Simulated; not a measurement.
Level of theory: DFT PBE, scalar-relativistic, plane waves, PAW. Settings: cutoff 420 eV, Γ-centred meshes spaced at most about 0.3 Å⁻¹, and about 0.25 Å⁻¹ or finer for metals (2π included), Gaussian smearing. Collinear spin in cells that started with moments and kept them past the coarse steps, no spin elsewhere.

All energies are static (0 K, no zero-point motion).

Two relaxed structures of NiPt₃:

A. (site moments Ni 0.9; Pt 0.2, 0.3 (×2) μB)

```xyz
4
Lattice="2.7456 0.0000 0.0000 -1.3728 2.3777 0.0000 0.0000 0.0000 9.0332" Properties=species:S:1:pos:R:3 pbc="T T T"
Ni    0.0000    1.5852    0.0000
Pt    0.0000    1.5852    4.5166
Pt    1.3728    0.7926    2.0952
Pt    1.3728    0.7926    6.9380
```

B. (site moments Ni 0.9; Pt 0.3 (×2), 0.2 μB)

```xyz
4
Lattice="2.7667 0.0000 0.0000 0.0000 2.7667 0.0000 0.0000 0.0000 7.5994" Properties=species:S:1:pos:R:3 pbc="T T T"
Ni    1.3833    1.3833    0.0000
Pt    0.0000    0.0000    5.8550
Pt    0.0000    0.0000    1.7444
Pt    1.3833    1.3833    3.7997
```

Problem. Which is lower in energy, and by how much?

Solution. B is lower, by 74 meV/atom. A has Ni and Pt ordered on hcp sites, space group P-6m2 (No. 187), 14.7 Å³/atom and no gap on its mesh; B has Ni and Pt ordered on fcc sites, space group P4/mmm (No. 123), 14.5 Å³/atom and no gap. In A, Ni has 6 Pt at 2.63 Å and 6 Ni at 2.75 Å; Pt on a site of symmetry -6m2 is surrounded by 12 Pt at 2.75–2.89 Å; around Pt on a site of symmetry 3m lie 3 Ni at 2.63 Å and 9 Pt at 2.75–2.89 Å. In B, Ni is surrounded by 8 Pt at 2.62 Å and 4 Ni at 2.77 Å; Pt on a site of symmetry 4mm is surrounded by 4 Ni at 2.62 Å and 8 Pt at 2.77–2.84 Å; around Pt on a site of symmetry 4/mmm lie 12 Pt at 2.77–2.84 Å. Both come from invented guesses.

These runs have no spin–orbit coupling, which can matter for Pt. The magnetic state reached may not be the lowest. Cells relaxed within their symmetry can be saddle points. Some types were kept out of the candidates beforehand, so the set may lack a known form.

Of two of the runs behind this (PBE cell relaxation; inputs of 4 atoms), the shorter took 3.4 min of wall time and the longer 4 min, on one thread of Intel Xeon 6975P-C (Granite Rapids). Launch command: `dft run input.yaml --threads 1 --pin off --max-ram 2560MiB --backend cpu --events-out ev --progress --plain --runs-dir out`. The hosts were shared, so the times are rough. The program was a development build.
